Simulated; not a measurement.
LaN built on the rocksalt prototype, relaxed with r2SCAN in a plane-wave code. It is cubic, Fm-3m (No. 225); conventional cell a = 5.306 Å, 18.67 Å³ an atom. La is surrounded by 6 N at 2.65 Å; N is surrounded by 6 La at 2.65 Å.

The axes x, y and z are those of this cell:
```
La N
1.0
     0.00000    2.65276    2.65276
     2.65276    0.00000    2.65276
     2.65276    2.65276    0.00000
La N
1 1
Direct
  0.00000 0.00000 0.00000
  0.50000 0.50000 0.50000
```

Unstrained: HSE06 gives a direct gap of 0.787 eV at X. Meshes: HSE06 6×6×6. Strains are changes of length per length. After each strain the atoms were relaxed again with r2SCAN within the symmetry that the strain leaves, so tilts or polar shifts that break it weren't tested; points keep the names that they have in the unstrained zone. No spin polarisation and no zero-point or thermal motion.

(1) Estimate what uniaxial -3.39 % along z, other directions held does to the gap.

(2) Estimate what isotropic +2.87 % on every length does to the gap.

(3) For epitaxial +0.38 % in the plane normal to [111], how far does the free direction move, and what happens to the gap?

(4) Order the strained cells by their HSE06 gap, smallest first.
A. isotropic +2.87 % on every length
B. epitaxial +0.38 % in the plane normal to [111]
C. uniaxial -3.39 % along z, other directions held

## Answers

(1) HSE06: the gap goes from 0.787 to 0.292 eV (-0.495 eV).

(2) HSE06: the gap goes from 0.787 to 1.033 eV (+0.246 eV).

(3) The normal strain at zero normal stress is -0.28 %, 0.74 of the in-plane strain with the sign turned. HSE06: the gap goes from 0.787 to 0.810 eV (+0.023 eV).

(4) C (0.29 eV), B (0.81 eV), A (1.03 eV).

The runs are scalar-relativistic, without spin-orbit coupling.

The meshes of the hybrids are coarse, so their gaps aren't converged to the digits shown.

Cost: 4 timed runs behind this (HSE06 single point; inputs of 2 atoms) took 29 to 56 s of wall time each, on 2 to 4 threads of Intel Xeon 6975P-C (Granite Rapids), where recorded. Some hosts were shared with other jobs. The program was a development build.
